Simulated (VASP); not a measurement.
Here is a VASP 6.6.1 calculation.

File INCAR:

```
SYSTEM = CaCl2
  PREC = Accurate
  ENCUT = 520
  EDIFF = 1E-6
  ISMEAR = 0
  SIGMA = 0.01
  LREAL = .False.
  LASPH = .True.
  NELM = 100
  ALGO = Normal
  ISIF = 2
  LWAVE = .False.
  LCHARG = .False.
  GGA = PE
  NBANDS = 19
```

Contents of KPOINTS:

```
regular mesh
0
Gamma
  6 6 6
  0 0 0
```

POSCAR

```
CaCl2
1.0
    1.9418859786      1.1211483925      6.2149034122
   -1.9418859786      1.1211483925      6.2149034122
    0.0000000000     -2.2422967849      6.2149034122
Ca Cl
1 2
Direct
    0.0000485455      0.0000485455      0.0000485455
    0.4197488125      0.4197488125      0.4197488125
    0.2468693087      0.2468693087      0.2468693087
```

Potentials or basis: VASP PAW PBE potentials, release 64 (Ca_sv, Cl).

Command:

```console
$ cat potpaw_PBE.64/Ca_sv/POTCAR potpaw_PBE.64/Cl/POTCAR > POTCAR
$ mpirun -np 1 vasp_std > vasp.out
```

Question: What does it give for the band gap on the k mesh?

Answer: 4.33 eV, indirect (least direct gap 4.69 eV).

Question: What does it give for the pressure?

Answer: 1.5 GPa.

Question: Predict the largest force.

Answer: 0.009 eV/Å.

Forces in eV/Å, atoms in the order of the input:
```
Ca   0.000  0.000  0.000
Cl   0.000  0.000  0.009
Cl   0.000  0.000 -0.009
```

A k mesh can miss the band edges.

Timing: the PBE single point behind this (3 atoms in its input) took 64 s (wall time) on one MPI rank of AMD EPYC 9R45 (Zen 5). The host was shared with other jobs, which can slow a run.
